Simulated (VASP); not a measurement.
**From an unnamed-code input to VASP: CsI (strained rocksalt)**

Unnamed-code input

```yaml
crystal:
  lattice:
    - [0.077864216, 3.9710750175, 3.9710750175]
    - [3.9710750175, 0.077864216, 3.9710750175]
    - [3.9710750175, 3.9710750175, 0.077864216]
  atoms:
    - { symbol: Cs, position: [0.0, 0.0, 0.0] }
    - { symbol: I, position: [0.5, 0.5, 0.5] }
kpoints:
  mp_grid: { grid: [6, 6, 6] }
  band_path:
    path:
      - [0.0, 0.0, 0.0]
      - [0.5, 0.0, 0.5]
      - [0.625, 0.25, 0.625]
      - [0.375, 0.375, 0.75]
      - [0.5, 0.5, 0.5]
      - [0.5, 0.25, 0.75]
    npoints: 1
hamiltonian:
  xc: r2scan
scf:
  occupations: { method: fixed }
  n_extra_bands: 4
output:
  forces: true
  stress: true
  eigenvalues: true
```

Question: Write VASP inputs for this cell and level of theory.

Answer: 

INCAR

```
PREC = Accurate
ENCUT = 520
EDIFF = 1E-7
SIGMA = 0.01
IBRION = -1
LCHARG = .FALSE.
LREAL = .FALSE.
NELM = 120
LASPH = .TRUE.
NSW = 0
ALGO = Normal
ISMEAR = 0
NBANDS = 15
LWAVE = .FALSE.
ISIF = 2
METAGGA = R2SCAN
```

KPOINTS

```
KPOINTS created by Atomic Simulation Environment
0
Gamma
6 6 6
0 0 0
```

KPOINTS_OPT

```
special points
6
Reciprocal
0.0000000000 0.0000000000 0.0000000000 1
0.5000000000 0.0000000000 0.5000000000 1
0.6250000000 0.2500000000 0.6250000000 1
0.3750000000 0.3750000000 0.7500000000 1
0.5000000000 0.5000000000 0.5000000000 1
0.5000000000 0.2500000000 0.7500000000 1
```

POSCAR

```
Cs I
 1.0000000000000000
     0.0778642160000000    3.9710750175000000    3.9710750175000000
     3.9710750175000000    0.0778642160000000    3.9710750175000000
     3.9710750175000000    3.9710750175000000    0.0778642160000000
 Cs  I
   1   1
Cartesian
  0.0000000000000000  0.0000000000000000  0.0000000000000000
  4.0100071254999996  4.0100071254999996  4.0100071254999996
```

VASP ran with the recommended PBE PAW datasets (16 valence electrons in the cell). Other inputs would serve too.

|  | unnamed code | VASP |
| --- | --- | --- |
| gap between bands v and c | 4.40 eV | 4.38 eV |
| least direct gap | 4.40 eV | 4.38 eV |
| pressure | -0.3 GPa | -0.2 GPa |

The two codes use different PAW datasets and cutoffs. VASP's cell holds 16 valence electrons and the unnamed code's 26. The unnamed code's stress includes a Pulay correction; VASP's doesn't.

The r2SCAN single point behind this (2 atoms in its input) took 3.1 min (wall time) on one MPI rank of Intel Xeon Platinum 8488C. Command: `mpirun -np 1 vasp_std`. The host was shared with other jobs, which can slow a run.
